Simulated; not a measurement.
Ga2SeS placed in the structure of Ca2NCl (space group No. 166): a relaxation of cell and atoms in a PAW code (PBEsol). The start is a rough guess from atomic radii.

```yaml
crystal:
  lattice:
    - [1.98826671, 1.14792632, 7.14834816]
    - [-1.98826671, 1.14792632, 7.14834816]
    - [0.0, -2.29585264, 7.14834816]
  atoms:
    - { symbol: Ga, position: [0.77112642, 0.77112642, 0.77112642] }
    - { symbol: Ga, position: [0.22887358, 0.22887358, 0.22887358] }
    - { symbol: Se, position: [0.5, 0.5, 0.5] }
    - { symbol: S, position: [0.0, 0.0, 0.0] }
kpoints:
  mp_grid: { grid: [6, 6, 6] }
hamiltonian:
  xc: pbesol
scf:
  occupations: { method: fermi_dirac, width: 0.03 }
relax:
  f_tol: 0.01
  cell: {}
  max_steps: 120
```

The trajectory has 13 recorded frames, each with positions in Å and forces in eV/Å. The last, and any step after a large change of cell, is solved on a basis re-selected at its cell; pressure is positive in compression.

Step 1: energy 0.0 meV/atom from step 1, largest force component 2.143 eV/Å, pressure -4.98 GPa
```xyz
4
Lattice="1.9883 1.1479 7.1483 -1.9883 1.1479 7.1483 0.0000 -2.2959 7.1483" Properties=species:S:1:pos:R:3:forces:R:3 pbc="T T T"
Ga    0.0000    0.0000   16.5368    0.0000    0.0000   -2.1431
Ga    0.0000    0.0000    4.9082    0.0000    0.0000    2.1431
Se    0.0000    0.0000   10.7225    0.0000    0.0000    0.0000
S     0.0000    0.0000    0.0000    0.0000    0.0000    0.0000
```

Step 2: energy -244.4 meV/atom from step 1, largest force component 1.574 eV/Å, pressure -7.23 GPa
```xyz
4
Lattice="1.9718 1.1384 6.9259 -1.9718 1.1384 6.9259 0.0000 -2.2769 6.9259" Properties=species:S:1:pos:R:3:forces:R:3 pbc="T T T"
Ga    0.0000    0.0000   15.8332    0.0000    0.0000   -1.5740
Ga    0.0000    0.0000    4.9444    0.0000    0.0000    1.5740
Se    0.0000    0.0000   10.3888    0.0000    0.0000    0.0000
S     0.0000    0.0000    0.0000    0.0000    0.0000    0.0000
```

Step 3: energy -462.2 meV/atom from step 1, largest force component 0.833 eV/Å, pressure -5.99 GPa
```xyz
4
Lattice="1.9216 1.1094 6.6083 -1.9216 1.1094 6.6083 0.0000 -2.2189 6.6083" Properties=species:S:1:pos:R:3:forces:R:3 pbc="T T T"
Ga    0.0000    0.0000   14.9257    0.0000    0.0000   -0.8335
Ga    0.0000    0.0000    4.8991    0.0000    0.0000    0.8335
Se    0.0000    0.0000    9.9124    0.0000    0.0000    0.0000
S     0.0000    0.0000    0.0000    0.0000    0.0000    0.0000
```

Step 4: energy -535.8 meV/atom from step 1, largest force component 0.502 eV/Å, pressure +0.96 GPa
```xyz
4
Lattice="1.8438 1.0645 6.2774 -1.8438 1.0645 6.2774 0.0000 -2.1290 6.2774" Properties=species:S:1:pos:R:3:forces:R:3 pbc="T T T"
Ga    0.0000    0.0000   14.0066    0.0000    0.0000    0.5023
Ga    0.0000    0.0000    4.8255    0.0000    0.0000   -0.5023
Se    0.0000    0.0000    9.4161    0.0000    0.0000    0.0000
S     0.0000    0.0000    0.0000    0.0000    0.0000    0.0000
```

**Question.** Estimate where the relaxation ends.

**Answer.**
Step 5: energy -543.9 meV/atom from step 1, largest force component 0.038 eV/Å, pressure -0.71 GPa
```xyz
4
Lattice="1.8742 1.0821 6.2180 -1.8742 1.0821 6.2180 0.0000 -2.1642 6.2180" Properties=species:S:1:pos:R:3:forces:R:3 pbc="T T T"
Ga    0.0000    0.0000   13.9299    0.0000    0.0000   -0.0383
Ga    0.0000    0.0000    4.7241    0.0000    0.0000    0.0383
Se    0.0000    0.0000    9.3270    0.0000    0.0000    0.0000
S     0.0000    0.0000    0.0000    0.0000    0.0000    0.0000
```

Step 6: energy -544.5 meV/atom from step 1, largest force component 0.001 eV/Å, pressure -0.17 GPa
```xyz
4
Lattice="1.8713 1.0804 6.1818 -1.8713 1.0804 6.1818 0.0000 -2.1608 6.1818" Properties=species:S:1:pos:R:3:forces:R:3 pbc="T T T"
Ga    0.0000    0.0000   13.8440    0.0000    0.0000   -0.0010
Ga    0.0000    0.0000    4.7014    0.0000    0.0000    0.0010
Se    0.0000    0.0000    9.2727    0.0000    0.0000    0.0000
S     0.0000    0.0000    0.0000    0.0000    0.0000    0.0000
```

Step 7: energy -544.6 meV/atom from step 1, largest force component 0.001 eV/Å, pressure +0.01 GPa
```xyz
4
Lattice="1.8732 1.0815 6.1507 -1.8732 1.0815 6.1507 0.0000 -2.1630 6.1507" Properties=species:S:1:pos:R:3:forces:R:3 pbc="T T T"
Ga    0.0000    0.0000   13.7733    0.0000    0.0000   -0.0007
Ga    0.0000    0.0000    4.6787    0.0000    0.0000    0.0007
Se    0.0000    0.0000    9.2260    0.0000    0.0000    0.0000
S     0.0000    0.0000    0.0000    0.0000    0.0000    0.0000
```

Step 8: energy -544.8 meV/atom from step 1, largest force component 0.001 eV/Å, pressure +0.25 GPa
```xyz
4
Lattice="1.8811 1.0861 6.0725 -1.8811 1.0861 6.0725 0.0000 -2.1722 6.0725" Properties=species:S:1:pos:R:3:forces:R:3 pbc="T T T"
Ga    0.0000    0.0000   13.5957    0.0000    0.0000    0.0010
Ga    0.0000    0.0000    4.6218    0.0000    0.0000   -0.0010
Se    0.0000    0.0000    9.1088    0.0000    0.0000    0.0000
S     0.0000    0.0000    0.0000    0.0000    0.0000    0.0000
```

Step 9 (rejected): energy -541.5 meV/atom from step 1, largest force component 0.007 eV/Å, pressure +0.80 GPa
```xyz
4
Lattice="1.9075 1.1013 5.8563 -1.9075 1.1013 5.8563 0.0000 -2.2026 5.8563" Properties=species:S:1:pos:R:3:forces:R:3 pbc="T T T"
Ga    0.0000    0.0000   13.1043    0.0000    0.0000    0.0067
Ga    0.0000    0.0000    4.4646    0.0000    0.0000   -0.0067
Se    0.0000    0.0000    8.7844    0.0000    0.0000    0.0000
S     0.0000    0.0000    0.0000    0.0000    0.0000    0.0000
```

Step 10 (rejected): energy -544.7 meV/atom from step 1, largest force component 0.005 eV/Å, pressure -0.14 GPa
```xyz
4
Lattice="1.8947 1.0939 6.0254 -1.8947 1.0939 6.0254 0.0000 -2.1878 6.0254" Properties=species:S:1:pos:R:3:forces:R:3 pbc="T T T"
Ga    0.0000    0.0000   13.4898    0.0000    0.0000   -0.0048
Ga    0.0000    0.0000    4.5864    0.0000    0.0000    0.0048
Se    0.0000    0.0000    9.0381    0.0000    0.0000    0.0000
S     0.0000    0.0000    0.0000    0.0000    0.0000    0.0000
```

Step 11: energy -544.9 meV/atom from step 1, largest force component 0.004 eV/Å, pressure +0.05 GPa
```xyz
4
Lattice="1.8879 1.0900 6.0496 -1.8879 1.0900 6.0496 0.0000 -2.1800 6.0496" Properties=species:S:1:pos:R:3:forces:R:3 pbc="T T T"
Ga    0.0000    0.0000   13.5435    0.0000    0.0000    0.0037
Ga    0.0000    0.0000    4.6053    0.0000    0.0000   -0.0037
Se    0.0000    0.0000    9.0744    0.0000    0.0000    0.0000
S     0.0000    0.0000    0.0000    0.0000    0.0000    0.0000
```

Step 12: energy -544.9 meV/atom from step 1, largest force component 0.003 eV/Å, pressure +0.01 GPa
```xyz
4
Lattice="1.8870 1.0895 6.0589 -1.8870 1.0895 6.0589 0.0000 -2.1789 6.0589" Properties=species:S:1:pos:R:3:forces:R:3 pbc="T T T"
Ga    0.0000    0.0000   13.5653    0.0000    0.0000   -0.0033
Ga    0.0000    0.0000    4.6113    0.0000    0.0000    0.0033
Se    0.0000    0.0000    9.0883    0.0000    0.0000    0.0000
S     0.0000    0.0000    0.0000    0.0000    0.0000    0.0000
```

Step 13: energy -544.2 meV/atom from step 1, largest force component 0.003 eV/Å, pressure 0.00 GPa
```xyz
4
Lattice="1.8870 1.0895 6.0589 -1.8870 1.0895 6.0589 0.0000 -2.1789 6.0589" Properties=species:S:1:pos:R:3:forces:R:3 pbc="T T T"
Ga    0.0000    0.0000   13.5653    0.0000    0.0000   -0.0033
Ga    0.0000    0.0000    4.6113    0.0000    0.0000    0.0033
Se    0.0000    0.0000    9.0883    0.0000    0.0000    0.0000
S     0.0000    0.0000    0.0000    0.0000    0.0000    0.0000
```

The walk took 12 steps and changed the volume by -23.7 %. The last SCF, on a fresh basis, lies 544 meV an atom below the first. At the end: space group R-3m (No. 166), trigonal; conventional cell a = 3.774 Å, c = 18.177 Å, 18.68 Å³ an atom. Around Ga lie 3 S at 2.62 Å and 3 Se at 2.69 Å; around Se lie 6 Ga at 2.69 Å; around S lie 6 Ga at 2.62 Å.

Run as `dft run input.yaml --threads 2 --pin off --max-ram 2211MiB --backend cpu --events-out ev --progress --plain --runs-dir out`. Wall time 39 s on 2 threads of Arm Neoverse V1 (shared host), load about 0.4 per core; peak host memory 0.43 GiB.

All values are calculated for a non-magnetic cell, which may be hypothetical.

Overlapping bands make a metal at that level, for which these meshes are coarse; small forces, stresses and energy differences are uncertain. A small overlap in a semilocal functional can be an artefact that a hybrid or GW lifts.
